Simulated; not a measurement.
Two free-standing sheets computed with an electronic-structure code: WGe₂N₄ (MoSi2N4-type monolayer, relaxed with r2SCAN, a = 2.998 Å); ZrO₂ (2H monolayer, relaxed with r2SCAN, a = 3.131 Å). These are one-electron levels of isolated sheets against the vacuum level; interface dipoles and quasiparticle corrections are left out. Computed values alone, no measurements; non-magnetic cells, some hypothetical.

| level | WGe₂N₄ valence top (eV) | WGe₂N₄ conduction bottom (eV) | ZrO₂ valence top (eV) | ZrO₂ conduction bottom (eV) |
| --- | --- | --- | --- | --- |
| r2SCAN | -5.31 | -3.91 | -8.48 | -6.35 |
| HSE06 | -5.55 | -3.82 | -9.30 | -6.14 |
| PBE0 | -5.89 | -3.50 | -9.70 | -5.79 |

Q: Work out the band offsets of the pair with HSE06.

A: Valence offset: -5.55 − (-9.30) = 3.75 eV, with WGe₂N₄ on top. Conduction offset: |-3.82 − (-6.14)| = 2.32 eV, with ZrO₂ lower.

Q: Which type of alignment is that, and where do carriers collect?

A: Type III: the conduction bottom of ZrO₂ lies 0.59 eV below the valence top of WGe₂N₄, so charge would flow and shift the levels. The levels disagree: r2SCAN type III, HSE06 type III, PBE0 type II.

Q: What is the lattice mismatch?

A: (3.131 − 2.998)/2.998 = +4.4 %, so a stack forms a moiré pattern or strains both layers.

Q: Do the edges of WGe₂N₄ straddle the water redox levels at pH 0, −4.44 and −5.67 eV?

A: The conduction bottom, -3.82 eV, lies 0.62 eV above H⁺/H₂, and the valence top, -5.55 eV, 0.12 eV above O₂/H₂O: too close to call, since an edge lies within 0.15 eV of a redox level.

Where an edge lies off the special points, it is a point of the mesh or the k point where a search put PBE's edge or least direct gap, reused for the other functionals, whose own edges may lie a little apart.

The meshes of the hybrids are coarse, so their gaps aren't converged to the digits shown.

Cost: 12 timed runs behind this (inputs of 3 to 7 atoms) took 4.8 s to 2.1 min of wall time each (median 21 s), on 2 to 4 threads of AMD EPYC 7R13 (Zen 3) or Arm Neoverse V2, plus one NVIDIA H100 GPU for 4 of the runs. Among them: PBE band structure (2 runs), 4.8 to 12 s each on 2 to 4 threads; HSE06 single point (2 runs), 25 s to 2.1 min each on 2 to 4 threads, plus one NVIDIA H100 GPU for one of the runs. This isn't a like-for-like benchmark. The hosts were shared, so the times are rough. The program was a development build.
